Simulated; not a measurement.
Method: DFT PBE, scalar-relativistic, plane waves, PAW. Settings: cutoff 420 eV, Γ-centred meshes spaced at most about 0.3 Å⁻¹, and about 0.25 Å⁻¹ or finer for metals (2π included), Gaussian smearing. Collinear spin in cells that started with moments and kept them past the coarse steps, no spin elsewhere.

All energies are static (0 K, no zero-point motion).

Compare these two cells of WBrCl3, each relaxed at this level.

A. (site moments W 1.0 μB)

```cif
data_structure
_symmetry_space_group_name_H-M 'R3m:H'
_symmetry_Int_Tables_number 160
_cell_length_a 11.1278
_cell_length_b 11.1278
_cell_length_c 7.3920
_cell_angle_alpha 90.000
_cell_angle_beta 90.000
_cell_angle_gamma 120.000
_cell_volume 792.70
loop_
_atom_site_label
_atom_site_type_symbol
_atom_site_symmetry_multiplicity
_atom_site_Wyckoff_symbol
_atom_site_fract_x
_atom_site_fract_y
_atom_site_fract_z
_atom_site_occupancy
W1 W 3 a 0.00000 0.00000 0.73267 1
Br1 Br 3 a 0.00000 0.00000 0.40866 1
Cl1 Cl 9 b 0.55384 0.77692 0.49821 1
```

B. (site moments W 2.2 μB)

```cif
data_structure
_symmetry_space_group_name_H-M 'P4mm'
_symmetry_Int_Tables_number 99
_cell_length_a 4.7359
_cell_length_b 4.7359
_cell_length_c 8.3380
_cell_angle_alpha 90.000
_cell_angle_beta 90.000
_cell_angle_gamma 90.000
_cell_volume 187.01
loop_
_atom_site_label
_atom_site_type_symbol
_atom_site_symmetry_multiplicity
_atom_site_Wyckoff_symbol
_atom_site_fract_x
_atom_site_fract_y
_atom_site_fract_z
_atom_site_occupancy
W1 W 1 b 0.50000 0.50000 0.23587 1
Br1 Br 1 a 0.00000 0.00000 0.66598 1
Cl1 Cl 2 c 0.00000 0.50000 0.30289 1
Cl2 Cl 1 a 0.00000 0.00000 0.93088 1
```

Task: Which would you expect to be lower, and how large is the difference?

Result: A is lower, by 0.86 eV/atom. A has space group R3m (No. 160), 52.8 Å³/atom and a gap of 1.04 eV on its mesh; B has space group P4mm (No. 99), 37.4 Å³/atom and no gap. The shortest distance is 2.25 Å (W–Cl) in A and 2.21 Å (Br–Cl) in B. In A, around W lie 3 Cl at 2.25 Å and 1 Br at 2.40 Å; around Br lies 1 W at 2.40 Å; Cl is surrounded by 1 W at 2.25 Å. In B, W is surrounded by 4 Cl at 2.43 Å; Br is surrounded by 1 Cl at 2.21 Å; Cl on a site of symmetry 2mm is surrounded by 2 W at 2.43 Å; 1 more site not described. Both come from invented guesses.

Weakly bound directions are ill-defined at this level, which has no dispersion term (R3m, P4mm), and this can change margins and order among such cells. Spin–orbit coupling, which can matter for W, is left out. Kohn–Sham gaps at this level usually fall short of measured ones. Another magnetic order may lie lower. Cells relaxed within their symmetry can be saddle points.

Of two of the runs behind this (PBE cell relaxation; inputs of 5 atoms), the shorter took 95 s of wall time and the longer 7.8 min, on one thread of Arm Neoverse V2. Launch command: `dft run input.yaml --threads 1 --pin off --max-ram 2560MiB --backend cpu --events-out ev --progress --plain --runs-dir out`. The hosts were shared, so the times are rough. The program was a development build.
